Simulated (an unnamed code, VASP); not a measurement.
## Two plane-wave programs on In

File INCAR:

```
AGGAC = 1.0
AGGAX = 1.0
ALDAC = 0.0
ALDAX = 1.0
ALGO = Normal
EDIFF = 1E-6
EDIFFG = -0.01
ENCUT = 600
GGA = B5
IBRION = 2
ISIF = 3
ISMEAR = -1
LASPH = T
LCHARG = F
LREAL = F
LWAVE = F
NELM = 100
NSW = 80
PREC = Accurate
SIGMA = 0.1
```

The input KPOINTS:

```
k-points
0
Gamma
  12 12 12
```

The input POSCAR:

```
In
1.0
   -1.8696844469      1.8696844469      1.8696844469
    1.8696844469     -1.8696844469      1.8696844469
    1.8696844469      1.8696844469     -1.8696844469
In
1
Direct
    0.0000000000      0.0000000000      0.0000000000
```

Input for the unnamed code:

```yaml
crystal:
  lattice:
    - [-1.8696844469, 1.8696844469, 1.8696844469]
    - [1.8696844469, -1.8696844469, 1.8696844469]
    - [1.8696844469, 1.8696844469, -1.8696844469]
  atoms:
    - { symbol: In, position: [0.0, 0.0, 0.0] }
hamiltonian:
  xc: blyp
  pseudopotentials:
    kind: paw
    paw:
      In: "pseudopotentials/In.paw"
basis:
  ecutwfc: 420
  fft_grid_basis: typed
kpoints:
  mp_grid: { grid: [12, 12, 12], shift: [0, 0, 0] }
magnetization:
  spin_polarized: false
scf:
  occupations: { method: fermi_dirac, width: 0.1 }
relax:
  max_steps: 60
  f_tol: 0.01
  cell: {}
```

The cell was built by a generator and needn't be a form met in nature.

Alike in both runs: task relaxation of cell and atoms; functional BLYP; k mesh 12 × 12 × 12; occupations fermi-dirac, width 0.1 eV; no spin polarisation.

```csv
,VASP,unnamed code
version,VASP 6.6.1,unnamed code
potentials or method,"VASP PAW PBE potentials, release 64 (In_d)","plane waves (420 eV) with PAW, scalar-relativistic"
plane-wave cutoff (eV),600,420
valence electrons in the cell,13,13
```

```csv
,VASP,unnamed code,unnamed code less VASP
relaxed volume (Å³/atom),31.45,31.53,+0.074
relaxed cell length with the largest relative difference (Å),3.444,3.447,+0.0027
energy change over the relaxation (meV/atom),-92,-91,+0.8
```

Caveats: the volume moved by over 15 %; the PAW data sets were made with another functional, which shifts forces and pressure a little (VASP).
